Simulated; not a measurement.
Charge transition levels of Ga started on a K site in cubic perovskite KTaO3

Supercell of 40 atoms (a = 7.971 Å, b = 7.971 Å, c = 7.971 Å, α = 90.00°, β = 90.00°, γ = 90.00°), the single k point (¼, ¼, ¼) without its symmetry partners, the program with PAW and plane waves, without spin–orbit coupling. Each charge state was relaxed with PBEsol; other functionals are single points on PBEsol atoms; where several starts ran, each row takes the lowest. The valence top and gap of the host come from its small cell on a dense mesh, with the band extrema sought between the mesh points, lined up by the mean potential. Energies hold the monopole and alignment terms (assumed dielectric constant 200) and put the Fermi level at the host's valence top.

PBEsol (host gap 2.13 eV):

```tsv
charge	energy less that of q = +2 (eV)	moment (μB)	nearest atoms to the placed atom or the middle of the vacant sites (Å)
+2	0.000	0 (no spin)	O 1.91, O 1.91, O 1.91, O 1.91, K 2.98, Ta 3.00
+1	1.586	1.0	O 2.10, O 2.10, O 2.13, O 2.14, O 2.98, O 3.00
0	2.580	0 (no spin)	O 2.82, O 2.82, O 2.82, O 2.82, O 2.82, O 2.82
```

(1) Where do the PBEsol transition levels lie? A level (q/q′) is [E(q′) − E(q)]/(q − q′).

HSE06 (host gap 3.59 eV):

```csv
charge,energy less that of q = +2 (eV),moment (μB),nearest atoms to the placed atom or the middle of the vacant sites (Å)
+2,0.000,0 (no spin),"O 1.91, O 1.91, O 1.91, O 1.91, K 2.98, Ta 3.00"
+1,2.689,1.0,"O 2.10, O 2.10, O 2.13, O 2.14, O 2.98, O 3.00"
0,4.892,0 (no spin),"O 2.82, O 2.82, O 2.82, O 2.82, O 2.82, O 2.82"
```

(2) Where do the HSE06 transition levels lie? A level (q/q′) is [E(q′) − E(q)]/(q − q′).

(3) By HSE06 the formation energies against the elements at the valence top are -1.96 eV (q = +2), 0.72 eV (q = +1), 2.93 eV (q = 0). Which of these states is stable with the Fermi level 0.90 eV above the valence top?

Each state relaxed from few starts and may have missed a lower structure; the structure can change with the charge, also beyond the atoms listed.

The ideal cubic host may itself distort around the defect, which enters these energies.

Results:

(1) Among the charges computed, from the valence top: (+2/0) at 1.29 eV. The state +1 is never the lowest among those computed.

(2) Among the charges computed, from the valence top: (+2/0) at 2.45 eV. The state +1 is never the lowest among those computed.

(3) E(q) + q·E_F gives -0.16 eV (q = +2), 1.62 eV (q = +1), 2.93 eV (q = 0), so q = +2 (charges beyond the list could lie lower).

Ga on the K site acts as a deep two-electron donor with negative-U behaviour: both functionals take it directly from +2 to neutral, with the level somewhat above mid-gap. The natural reading is Ga³⁺ replacing K⁺ in the +2 state and Ga⁺ with a filled 4s shell in the neutral one. The intermediate +1 state, probably 4s¹, is unstable against disproportionation into the other two.

Relaxation probably drives this pairing. The small, strongly Lewis-acidic Ga³⁺ moves off the roomy K site to form short bonds to oxygen at 1.91 Å, whereas in the neutral state the nearest oxygens lie at 2.82 Å, consistent with a large, weakly bound Ga⁺ near the cage centre. Capturing two electrons thus exchanges Ga–O bonding for a 4s² pair. The higher HSE06 level probably reflects in part a lower oxygen 2p valence top.

These results don't support shallow n-type doping by Ga on this site, and they leave open whether Ga would instead replace Ta, where Ga³⁺ would be an acceptor.

Wall times: PBEsol single point (7 runs), 0.3 to 8.4 s each on 2 to 8 threads, plus one NVIDIA GB300 GPU for 2 of the runs; PBEsol relaxation (3 runs, 40 atoms), 9.4 to 50 s each on 7 to 8 threads, plus one NVIDIA GB200 GPU for one of the runs; HSE06 single point (10 runs), 3.9 s to 7.6 min each on 2 to 8 threads, plus one NVIDIA GB200 or GB300 GPU for 3 of the runs. They ran on 2 to 8 threads of Arm Neoverse V2 (where recorded), plus one NVIDIA GB200 or GB300 GPU for 6 of the runs. This isn't a like-for-like benchmark. Some machines were shared, so the times are rough. The program was a development build.
